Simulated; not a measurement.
# Trial structures and their relaxed properties

Level of theory: DFT r2SCAN, scalar-relativistic, plane waves, PAW. All cells share a 500 eV cutoff and Γ-centred k meshes spaced at most 0.3 Å⁻¹ (0.19 for metals, 2π included).

Each formula was placed on the sites of the named type and relaxed at zero pressure without lowering the symmetry. No run is spin-polarised. The smearing is 0.1 eV for metals and 0.01 to 0.02 eV otherwise. Formation energies are uncorrected and refer to the elements' standard structures at the same level.

For metals, differences of a few meV/atom aren't resolved. Spin–orbit coupling is left out.

```
formula started on type final group a or a / b (Å) c (Å) V (Å³/atom) E over elements (eV/atom) gap on mesh (eV)
  Sr2Rh Cu2Sb P4/nmm            4.93   7.73         31.3                      -0.06              0.00
  TlSn3      Cu3Au (L1_2) Pm-3m            4.82   4.82         28.0                       0.20              0.00
   NaPt caesium chloride Pm-3m            3.24   3.24         17.0                       0.15              0.00
  TlSn3       BiF3 (D0_3) Fm-3m            7.63   7.63         27.8                       0.21              0.00
```

Run times: 10 timed runs behind this took 5.4 s to 6.9 min of wall time each (median 20 s), on 1 to 4 threads of Arm Neoverse V1 or Intel Xeon Platinum 8259CL (Skylake/Cascade Lake), where recorded. Some hosts were shared, so the times are rough. The program was a development build.
